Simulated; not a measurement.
Computed with DFT PBE, scalar-relativistic, plane waves, PAW. All cells share a 420 eV cutoff and Γ-centred k meshes spaced at most about 0.3 Å⁻¹ (2π included). No spin polarisation.

These are static total energies at zero pressure.

Compare these two cells of Mg3Te2O, each relaxed at this level.

A.

```cif
data_structure
_symmetry_space_group_name_H-M 'Imm2'
_symmetry_Int_Tables_number 44
_cell_length_a 4.2028
_cell_length_b 13.1138
_cell_length_c 5.3347
_cell_angle_alpha 90.000
_cell_angle_beta 90.000
_cell_angle_gamma 90.000
_cell_volume 294.02
loop_
_atom_site_label
_atom_site_type_symbol
_atom_site_symmetry_multiplicity
_atom_site_Wyckoff_symbol
_atom_site_fract_x
_atom_site_fract_y
_atom_site_fract_z
_atom_site_occupancy
Mg1 Mg 4 d 0.00000 0.13172 0.18030 1
Mg2 Mg 2 b 0.50000 0.00000 0.85282 1
Te1 Te 4 d 0.50000 0.16061 0.50887 1
O1 O 2 a 0.00000 0.00000 0.99883 1
```

B.

```cif
data_structure
_symmetry_space_group_name_H-M 'P-62m'
_symmetry_Int_Tables_number 189
_cell_length_a 7.2609
_cell_length_b 7.2609
_cell_length_c 6.3875
_cell_angle_alpha 90.000
_cell_angle_beta 90.000
_cell_angle_gamma 120.000
_cell_volume 291.64
loop_
_atom_site_label
_atom_site_type_symbol
_atom_site_symmetry_multiplicity
_atom_site_Wyckoff_symbol
_atom_site_fract_x
_atom_site_fract_y
_atom_site_fract_z
_atom_site_occupancy
Mg1 Mg 3 f 0.73678 0.00000 0.00000 1
Te1 Te 2 c 0.33333 0.66667 0.00000 1
O1 O 1 a 0.00000 0.00000 0.00000 1
```

Question: Which form is favoured at zero pressure, and by what margin per atom?

Answer: A is lower, by 165 meV/atom. A has space group Imm2 (No. 44), 24.5 Å³/atom and a gap of 0.51 eV on its mesh; B has space group P-62m (No. 189), 48.6 Å³/atom and a gap of 1.54 eV. Counting O or Te atoms around Mg (for each partner element, those within 1.25 times its shortest distance or 1.15 times the sum of covalent radii, where it is the nearest in units of that sum or under 1.3), A has Mg 4 and B has Mg 3. In A, Mg on a site of symmetry m is surrounded by 1 O at 1.98 Å and 3 Te at 2.76–2.87 Å; around Te lie 4 Mg at 2.76–2.87 Å; O is surrounded by 2 Mg at 1.98 Å and 2 Mg at 2.24 Å; 1 more site not described. In B, around Mg lie 1 O at 1.91 Å and 2 Te at 2.71 Å; around Te lie 3 Mg at 2.71 Å; O is surrounded by 3 Mg at 1.91 Å. Both come from invented guesses. The lowest form computed isn't among them: it has space group Cmcm (No. 63), 22.9 Å³/atom and lies 136 meV/atom below the best shown.

No dispersion correction is applied, so the spacing and binding between layers, chains or molecules are poorly described (P-62m), and this can change margins and order among such cells. These runs have no spin–orbit coupling, which can matter for Te. Kohn–Sham gaps at this level usually fall short of measured ones. The missing spin–orbit coupling can work the other way here. Cells relaxed within their symmetry can be saddle points. Some types were kept out of the candidates beforehand, so the set may lack a known form.
